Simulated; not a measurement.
An input:

```yaml
crystal:
  lattice:
    - [8.5460026433, 0.0, 0.0]
    - [-4.2730013217, 7.4010553899, 0.0]
    - [0.0, 0.0, 5.2386996204]
  atoms:
    - { symbol: Cs, position: [0.0, 0.0, 0.0] }
    - { symbol: Cs, position: [0.3333333333, 0.6666666667, 0.5] }
    - { symbol: Cs, position: [0.6666666667, 0.3333333333, 0.5] }
hamiltonian:
  xc: pbe
  pseudopotentials:
    kind: paw
    paw:
      Cs: "pseudopotentials/Cs.paw"
basis:
  ecutwfc: 420
  fft_grid_basis: typed
kpoints:
  mp_grid: { grid: [5, 5, 6], shift: [0, 0, 0] }
magnetization:
  spin_polarized: false
scf:
  occupations: { method: fermi_dirac, width: 0.1 }
relax:
  max_steps: 60
  f_tol: 0.01
  cell: {}
```

Terminal output

```
Engine: dft, x86_64-unknown-linux-gnu
Pseudopotentials: kind: paw
Pseudopotential: Cs, paw, valence charge 9, recommended cutoff 420 eV (normal) 
Functional definition: PBE
  parameter kappa = 0.804
  parameter beta = 0.06672455060314922
  exchange = pbe_x(kappa = kappa, mu = beta*pi^2/3)
  correlation = pbe_c(beta = beta)
Crystal: 3 atoms, lattice volume = 331.345 Å³
Basis set: ecut = 420 eV, 6503 PW (Γ), exchange–correlation on 120×120×72 points (8 copies of the dense FFT grid, shifted against one another)
Bands: 18, of which v1, the nominal top of the filled ones, is band 14 counted from 1 (13 counted from 0)
Symmetry: 24 space group operations
Space group: P6/mmm (ITA 191), of the structure as read, at distance tolerance 6.9e-5 Å
k-points: 20 of 150
Non-local potential: Cs, projectors of the file, l = 0: 3, l = 1: 2, l = 2: 2, l = 3: 2
PAW form: soft (Blöchl's): semilocal exchange-correlation on the pseudo side does not see the compensation charge
PAW one-centre angular grid: Cs, 194 points (default); XC on 64 Gauss nodes
Initial density: superposition of atomic densities (neutral atoms: chi_scale 0, normalization atom), corrected by the library's trained network
Initial wavefunctions: pseudopotential atomic-orbital guess
Functional: x = pbe(κ = 0.804, μ = 0.2195149727645171), c = pbe(β = 0.06672455060314922)
SCF iter   1: F=—  HF=-17012.315751 eV  |F-HF|=—  |Δ(HF+E_count)|=         —  Δρ=3.85e-4  dr2=6.23e-4  ethr=1.77e-3  ⟨swp⟩=6.9  Hψ=1987  notcnv=0
SCF iter   2: F=—  HF=-17012.315871 eV  |F-HF|=—  |Δ(HF+E_count)|=   1.19e-4  Δρ=1.97e-4  dr2=2.17e-4  ethr=2.31e-6  ⟨swp⟩=2.7  Hψ=863  notcnv=0
SCF iter   3: F=—  HF=-17012.315986 eV  |F-HF|=—  |Δ(HF+E_count)|=   1.15e-4  Δρ=6.32e-5  dr2=4.01e-5  ethr=8.02e-7  ⟨swp⟩=3.0  Hψ=699  notcnv=0
SCF iter   4: F=—  HF=-17012.315946 eV  |F-HF|=—  |Δ(HF+E_count)|=   3.95e-5  Δρ=2.53e-5  dr2=6.61e-6  ethr=1.49e-7  ⟨swp⟩=2.2  Hψ=448  notcnv=0
SCF iter   5: F=—  HF=-17012.315950 eV  |F-HF|=—  |Δ(HF+E_count)|=   3.64e-6  Δρ=6.47e-6  dr2=2.42e-7  ethr=2.45e-8  ⟨swp⟩=3.0  Hψ=730  notcnv=0
SCF iter   6: F=-17012.315950 eV  HF=-17012.315950 eV  |F-HF|=4.37e-11  |Δ(HF+E_count)|=   2.37e-7  Δρ=1.72e-6  dr2=2.55e-8  ethr=3.70e-10  ⟨swp⟩=4.9  Hψ=1315  notcnv=0
SCF 1 converged in 6 iterations: F = -17012.315950 eV  dr2 = 2.55e-8
relax step   1: F+E_penalty+E_count = -17012.31594992 eV  Δ(F+E_penalty+E_count) = +0.000e0 eV  max|allowed force component| = 7.324e-18 eV/Å  Δτ_max = 0.0000 Å  P = +0.139 GPa  Ω = 331.345 Å³  (6 SCF iters, dr2 threshold 1.00e-7 eV, accepted)
Crystal: 3 atoms, lattice volume = 333.161 Å³
...
SCF iter   5: F=—  HF=-17012.326828 eV  |F-HF|=—  |Δ(HF+E_count)|=  4.62e-10  Δρ=7.12e-8  dr2=5.63e-11  ethr=1.00e-12  ⟨swp⟩=2.8  Hψ=569  notcnv=0
SCF iter   6: F=-17012.326828 eV  HF=-17012.326828 eV  |F-HF|=7.28e-12  |Δ(HF+E_count)|=  3.27e-11  Δρ=1.87e-8  dr2=6.59e-12  ethr=1.00e-12  ⟨swp⟩=6.6  Hψ=1730  notcnv=0
SCF 4 converged in 6 iterations: F = -17012.326828 eV  dr2 = 6.59e-12
relax step   4: F+E_penalty+E_count = -17012.32682798 eV  Δ(F+E_penalty+E_count) = -2.720e-5 eV  max|allowed force component| = 4.048e-18 eV/Å  Δτ_max = 0.0000 Å  P = +0.006 GPa  Ω = 352.555 Å³  stress off target by 1.39e-2 GPa  SCF on the basis re-selected at this cell (its energy is not comparable with the rows above)  (6 SCF iters)
basis re-selected at this cell: Δ(F+E_penalty+E_count) = -2.720e-5 eV, ΔP = +0.000 GPa vs the last step (what re-selecting the basis moved, of the pressure what is left beyond the Pulay correction that the steps carried, after the strain that the cell walked since its last selection, with what the two solves' SCF thresholds leave and, on support functions, any second-order correction that the steps lacked; it is no measure of the basis error at this ecutwfc). This SCF's stress stands 1.39e-2 GPa from its target on what of the cell is left free (relax.cell.stress_tol is 5.00e-2 GPa) and its largest allowed force component is 4.05e-18 eV/Å (relax.f_tol is 1.00e-2 eV/Å): within both
SCF converged after 6 iterations
Free energy (F): -17012.326828 eV
Harris-Foulkes:  -17012.326828 eV  (|F-HF|=7.28e-12)
Internal energy: -17012.198226 eV  (E = F + TS)
E sigma→0 (E₀):  -17012.262527 eV
Entropy (-TS):   -0.128602 eV (-42.867 meV/atom)
Fermi energy:    2.135288 eV
--- Per-component energies (eV) ---
  E_band       = -279.300780
  E_kinetic    = 422.182757
  E_local      = -1196.160757  (includes V_loc(G=0)·N_el)
  E_nonlocal   = 90.643999
  E_hartree    = 419.994368
  E_xc         = -518.536480
  E_vxc        = -373.501823  (∫ρ·V_xc dr)
  E_paw        = -15200.270823  (= ΣΔE_a)
  E_vpaw       = -62.453655  (= ΣTr[D̂ρ^β])
  E_aug_tail   = -0.000004  (compensation charges beyond the density's cutoff)
  E_ewald      = -1030.051287
  E_smearing   = -0.128602  (= −TS)
  E_closure    = 0.000000  (closes the sum)
  Σ components = -17012.326828   (vs F -17012.326828, Δ=0.00e0)
--- Forces (eV/Å), atoms counted from 1 ---
  atom   1  Cs     0.00000000     0.00000000     0.00000000
  atom   2  Cs     0.00000000     0.00000000     0.00000000
  atom   3  Cs    -0.00000000     0.00000000     0.00000000
  max |Σ_I F_I| component: 0.00e0 eV/Å
--- Stress (GPa, compression-positive) ---
        0.013929       0.000000       0.000000
       -0.000000       0.013929       0.000000
        0.000000       0.000000      -0.008619
  P = ⅓ Tr σ = 0.0064 GPa (0.064 kbar)
--- Band table (eV; the first three rows and the last of 20) ---
  k-point 0: bands = ["-21.7628", "-21.7543", "-21.6748", "-8.6206", "-8.6206", "-8.5416", "-8.5416", "-8.5279", "-8.5063", "-8.4657", "-8.4657", "-8.4351", "0.4840", "2.8347", "3.0035", "3.0035", "3.0180", "3.0180"]
  k-point 1: bands = ["-21.7619", "-21.7536", "-21.6741", "-8.6177", "-8.6177", "-8.5530", "-8.5358", "-8.5358", "-8.5300", "-8.4667", "-8.4667", "-8.4608", "0.6863", "2.9993", "2.9993", "3.0156", "3.0156", "3.0351"]
  k-point 2: bands = ["-21.7603", "-21.7520", "-21.6725", "-8.6119", "-8.6119", "-8.6024", "-8.5767", "-8.5230", "-8.5230", "-8.5112", "-8.4698", "-8.4698", "1.2431", "2.9037", "2.9430", "2.9430", "3.0492", "3.0492"]
  k-point 19: bands = ["-21.7562", "-21.7545", "-21.6717", "-8.6267", "-8.6201", "-8.6118", "-8.5792", "-8.5495", "-8.5248", "-8.5049", "-8.4711", "-8.4682", "2.3348", "2.4371", "2.8136", "2.8237", "2.8507", "3.0494"]
--- Relaxed structure (3 steps of the walk, 3 accepted, 1 SCFs on fresh bases) ---
  F+E_penalty+E_count = -17012.32682798 eV   max|allowed force component| = 4.048e-18 eV/Å   (the final SCF, on the basis selected at the relaxed cell)
  cell:  # Å, volume = 352.5553 Å³
    - [8.783318065592244, 2.966908342515588e-11, 0.0]
    - [-4.391659032821817, 7.606576574306843, 0.0]
    - [0.0, 0.0, 5.2769070727349465]
  atoms:
    - { symbol: Cs, position: [-5.027375786899422e-35, -2.8913743345423653e-36, 0.0] }
    - { symbol: Cs, position: [0.33333333333333326, 0.6666666666666664, 0.4999999999999999] }
    - { symbol: Cs, position: [0.6666666666666665, 0.33333333333333326, 0.4999999999999999] }
```

Cost: the PBE relaxation behind this (3 atoms in its input) took 47 s on one thread (processor not recorded). The program was a development build.
